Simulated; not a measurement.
# Energy ranking of ZrGa₂Se₂ structures

These are results of an electronic-structure code, DFT PBE, scalar-relativistic, plane waves, PAW, not measurements. Settings: cutoff 420 eV, Γ-centred meshes spaced at most about 0.3 Å⁻¹, and about 0.25 Å⁻¹ or finer for metals (2π included), Gaussian smearing. Spin is collinear in cells that carry moments; the others ran without spin or lost their moments.

The zero of energy is the elements' standard structures at the same level; no fitted shifts are applied.

Temperature and zero-point effects are left out. The comparison covers the computed candidates alone. The reference form of Se is held partly by dispersion forces, which this level lacks. Another magnetic order may lie lower.

Invented guesses were relaxed alike, and ends that match in structure, energy and magnetic state were merged. ΔE counts from the first row. Coordination counts Se atoms around Ga and Zr (those within 1.25 times the shortest such distance or 1.15 times the sum of covalent radii; a plus sign parts nearer from farther groups; the shortest distance is added where it is long for a bond). The ends were matched against large subsets of the Crystallography Open Database and the Materials Project, so a missing match doesn't prove that a structure is unreported.

```tsv
#	reached from	type and space group	atoms	Å³/atom	coordination	ΔE (meV/atom)	gap on mesh (eV)	moments	in databases
1	SrCd2P2 type (P-3m1)	P-3m1 (No. 164)	5	23.6	Zr 6, Ga 3 from 3.2 Å	0	0.00	none	no match
2	BaCo2As2 type (I4/mmm)	I4/mmm (No. 139)	5	21.3	Zr 8, Ga 4 from 3.2 Å	101	0.00	none	no match
3	SmGe2Rh2 type (I4/mmm)	I4/mmm (No. 139)	5	21.4	Zr 8, Ga 4	414	0.00	parallel, 0.4 μB	no match
4	random cell	P6/mmm (No. 191)	5	23.0	Zr 6, Ga 2	433	0.00	none	no match
5	random cell	Cmmm (No. 65)	5	32.5	Zr 8+8 from 5.0 Å, Ga 4	1260	0.00	parallel, 1.2 μB	no match
```

The lowest: Space group P-3m1 (No. 164), trigonal, a = 3.678 Å, c = 10.073 Å. Around Zr lie 6 Se at 2.71 Å; Ga is surrounded by 3 Ga at 2.79 Å and 3 Se at 3.24 Å; Se is surrounded by 3 Zr at 2.71 Å. Its energy over the elements is −0.63 eV/atom. It lies below the elements, which doesn't yet make it stable against other compounds or structures. An observed structure of this formula, if there is one, may be missing.

```cif
data_structure
_symmetry_space_group_name_H-M 'P-3m1'
_symmetry_Int_Tables_number 164
_cell_length_a 3.6780
_cell_length_b 3.6780
_cell_length_c 10.0733
_cell_angle_alpha 90.000
_cell_angle_beta 90.000
_cell_angle_gamma 120.000
_cell_volume 118.01
loop_
_atom_site_label
_atom_site_type_symbol
_atom_site_symmetry_multiplicity
_atom_site_Wyckoff_symbol
_atom_site_fract_x
_atom_site_fract_y
_atom_site_fract_z
_atom_site_occupancy
Zr1 Zr 1 a 0.00000 0.00000 0.00000 1
Ga1 Ga 2 d 0.33333 0.66667 0.58984 1
Se1 Se 2 d 0.66667 0.33333 0.83279 1
```

The second: Space group I4/mmm (No. 139), tetragonal, a = 3.545 Å, c = 16.925 Å. Around Zr lie 8 Se at 2.94 Å and 4 Zr at 3.54 Å; Ga has 4 Ga at 2.51 Å and 4 Se at 3.23 Å; around Se lie 4 Zr at 2.94 Å, 1 Se at 3.06 Å, 4 Ga at 3.23 Å and 4 Se at 3.54 Å. Counting Se atoms around Ga and Zr, the first has Zr 6, Ga 3 from 3.2 Å and the second has Zr 8, Ga 4 from 3.2 Å. Cells relaxed within their symmetry can be saddle points.

```yaml
crystal:
  lattice:
    - [-1.77237, 1.77237, 8.46261]
    - [1.77237, -1.77237, 8.46261]
    - [1.77237, 1.77237, -8.46261]
  atoms:
    - { symbol: Zr, position: [0.00000, 0.00000, 0.00000] }
    - { symbol: Ga, position: [0.75000, 0.25000, 0.50000] }
    - { symbol: Ga, position: [0.25000, 0.75000, 0.50000] }
    - { symbol: Se, position: [0.59033, 0.59033, 0.00000] }
    - { symbol: Se, position: [0.40967, 0.40967, 0.00000] }
```

Some structure types and database cells were kept out of the candidates from the start, so a known form may be missing.
